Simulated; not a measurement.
Molecular dynamics on a 2×2×2 supercell (24 atoms) of MoS2 (fluorite), relaxed with r2SCAN. Forces come from PBEsol in a plane-wave code: constant energy and volume (NVE), velocities drawn at 800 K, steps of 1.5 fs. Spin polarisation is off, nuclei are classical, and the run is far too short for thermal averages. The structure comes from a prototype and may be hypothetical.

```yaml
crystal:
  lattice:
    - [0.0, 5.8647937213, 5.8647937213]
    - [5.8647937213, 0.0, 5.8647937213]
    - [5.8647937213, 5.8647937213, 0.0]
  atoms:
    - { symbol: Mo, position: [0.0, 0.0, 0.0] }
    - { symbol: S, position: [0.125, 0.125, 0.125] }
    - { symbol: S, position: [0.375, 0.375, 0.375] }
    - { symbol: Mo, position: [0.0, 0.0, 0.5] }
    - { symbol: S, position: [0.125, 0.125, 0.625] }
    - { symbol: S, position: [0.375, 0.375, 0.875] }
    - { symbol: Mo, position: [0.0, 0.5, 0.0] }
    - { symbol: S, position: [0.125, 0.625, 0.125] }
    - { symbol: S, position: [0.375, 0.875, 0.375] }
    - { symbol: Mo, position: [0.0, 0.5, 0.5] }
    - { symbol: S, position: [0.125, 0.625, 0.625] }
    - { symbol: S, position: [0.375, 0.875, 0.875] }
    - { symbol: Mo, position: [0.5, 0.0, 0.0] }
    - { symbol: S, position: [0.625, 0.125, 0.125] }
    - { symbol: S, position: [0.875, 0.375, 0.375] }
    - { symbol: Mo, position: [0.5, 0.0, 0.5] }
    - { symbol: S, position: [0.625, 0.125, 0.625] }
    - { symbol: S, position: [0.875, 0.375, 0.875] }
    - { symbol: Mo, position: [0.5, 0.5, 0.0] }
    - { symbol: S, position: [0.625, 0.625, 0.125] }
    - { symbol: S, position: [0.875, 0.875, 0.375] }
    - { symbol: Mo, position: [0.5, 0.5, 0.5] }
    - { symbol: S, position: [0.625, 0.625, 0.625] }
    - { symbol: S, position: [0.875, 0.875, 0.875] }
kpoints:
  mp_grid: { grid: [2, 2, 2] }
hamiltonian:
  xc: pbesol
scf:
  occupations: { method: fermi_dirac, width: 0.069 }
md:
  ensemble: nve
  temperature: 800
  timestep: 1.5
  n_steps: 20
  initial_velocities: maxwell_boltzmann
  seed: 6991
```

Command: `dft run input.yaml --threads 4 --pin off --max-ram 3686MiB --backend cpu --events-out ev --progress --plain --runs-dir out`.

Q: It ran on 4 threads of Arm Neoverse N1, on a shared host. About how long did it take, and what peak of host memory did it reach?

A: About 3.1 min, with a peak of 1.7 GiB.

```
step  t (fs)  T (K)  free energy F from step 0 (meV/atom)  kinetic energy (meV/atom)  largest force (eV/Å)
   0       0    800                                   0.0                       99.1                  0.00
   1     1.5    799                                   0.1                       99.0                  0.08
   2       3    797                                   0.4                       98.7                  0.17
   3     4.5    792                                   0.9                       98.2                  0.25
   4       6    786                                   1.8                       97.3                  0.33
   5     7.5    777                                   2.9                       96.2                  0.43
   6       9    765                                   4.3                       94.7                  0.55
   7    10.5    750                                   6.2                       92.9                  0.68
   8      12    733                                   8.3                       90.8                  0.81
   9    13.5    712                                  10.8                       88.2                  0.95
  10      15    689                                  13.7                       85.4                  1.08
  11    16.5    664                                  16.8                       82.3                  1.21
  12      18    637                                  20.1                       79.0                  1.34
  13    19.5    609                                  23.6                       75.5                  1.45
  14      21    581                                  27.2                       71.9                  1.56
  15    22.5    552                                  30.7                       68.4                  1.65
  16      24    524                                  34.2                       64.9                  1.74
  17    25.5    497                                  37.5                       61.6                  1.84
  18      27    473                                  40.5                       58.6                  1.97
  19    28.5    451                                  43.2                       55.9                  2.09
  20      30    432                                  45.6                       53.6                  2.20
```

The temperature goes from 800 K to 432 K in 30 fs. The atoms start on their lattice sites with kinetic energy alone, so much of it first passes into potential energy. The conserved energy stays within 0.04 meV an atom. By the last step the atoms have moved 0.17 Å in the root mean square, the drift of the whole cell taken out, 0.29 Å at most.

Positions (Å) and forces (eV/Å) at step 20:
```
Mo  -0.228   0.009   0.039     1.134  -0.120  -0.433
S    1.552   1.564   1.323    -0.828  -0.358   0.891
S    4.468   4.293   4.116    -0.923   0.823   1.459
Mo   3.065   2.835   0.071    -0.179   0.892  -0.799
S    4.435   4.466   1.593     0.251  -0.611  -1.385
S    7.257   7.337   4.390     0.582  -0.688   0.060
Mo   2.831   0.100   3.001    -0.205  -0.209   0.160
S    4.480   1.502   4.175    -0.670  -0.516   1.240
S    7.499   4.398   7.312    -0.324   0.277   0.560
Mo   5.919   2.816   2.883     0.557   0.676  -0.264
S    7.307   4.184   4.408     0.271   0.863   0.051
S   10.335   7.332   7.299    -0.795   0.360   0.744
Mo   0.066   2.921   2.933     0.469   0.224  -0.268
S    1.456   4.422   4.492    -0.034   0.285  -0.322
S    4.383   7.162   7.280    -0.781   0.321   0.935
Mo   3.005   5.866   2.879    -0.440   0.043   0.357
S    4.516   7.245   4.467    -0.620   0.776  -0.801
S    7.265  10.429   7.342     0.513  -0.202  -0.276
Mo   2.872   3.003   5.926     0.291   0.320  -0.318
S    4.440   4.234   7.342    -0.116   0.291  -0.357
S    7.426   7.475  10.197     0.536  -1.052  -0.024
Mo   5.756   5.925   5.935     1.345  -1.626  -0.607
S    7.294   7.402   7.183     0.234  -0.442  -0.064
S   10.248  10.343  10.300    -0.268  -0.326  -0.540
```

Where bands overlap the cell is a metal at that level, and these k meshes limit energies, forces and stress. Overlaps of a few tenths of an eV in semilocal functionals can be an artefact that a hybrid or GW lifts.
